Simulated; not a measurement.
**Stability checks on a candidate for SrSi2Au**

It was reached by relaxing an invented guess, and it needn't be the stable form of this composition.

All numbers below come from an electronic-structure code, DFT PBE, scalar-relativistic, plane waves, PAW. Cutoff 420 eV, Γ-centred 12×10×10 mesh (4-atom cell), Gaussian smearing of 0.10 eV, no spin polarisation.

```yaml
crystal:
  lattice:
    - [4.19301, 0.00000, 0.00000]
    - [0.00000, 4.72164, 0.00000]
    - [0.00000, 0.00000, 5.00198]
  atoms:
    - { symbol: Sr, position: [0.00000, 0.50000, 0.00000] }
    - { symbol: Si, position: [0.50000, 0.00000, 0.76643] }
    - { symbol: Si, position: [0.50000, 0.00000, 0.23356] }
    - { symbol: Au, position: [0.00000, 0.00000, 0.50000] }
```

The zero of energy is the elements' standard structures at the same level; no fitted shifts are applied.

Question: These tests were run: energy against the elements; random kick, then relaxation without symmetry; phonons on a 2×2×1 q mesh. What do they show?

Answer:

```
                                         test                         result
                  energy against the elements                  −0.37 eV/atom
random kick, then relaxation without symmetry                        returns
                    phonons on a 2×2×1 q mesh  no imaginary mode on the mesh
```

It fails none of these tests. Whether a mixture of other phases lies lower isn't tested here.

Spin–orbit coupling, which can matter for Au, is left out. The cell is a metal run without spin; a magnetic state may lie lower. The kick test ran on a coarse mesh. The run for the phonons used a 12×10×10 k mesh and Fermi–Dirac smearing of 0.15 eV.

Wall-clock times, where recorded: PBE single point (4 atoms), 3.1 s; PBE cell relaxation (4 atoms), 63 s; PBE phonon run, 25 min. They ran on one thread of Arm Neoverse V2. Launch command: `dft run input.yaml --threads 1 --pin off --max-ram 3072MiB --backend cpu --events-out ev --progress --plain --runs-dir out`. Each time covers all that its run computed. The hosts were shared, so the times are rough. The program was a development build.
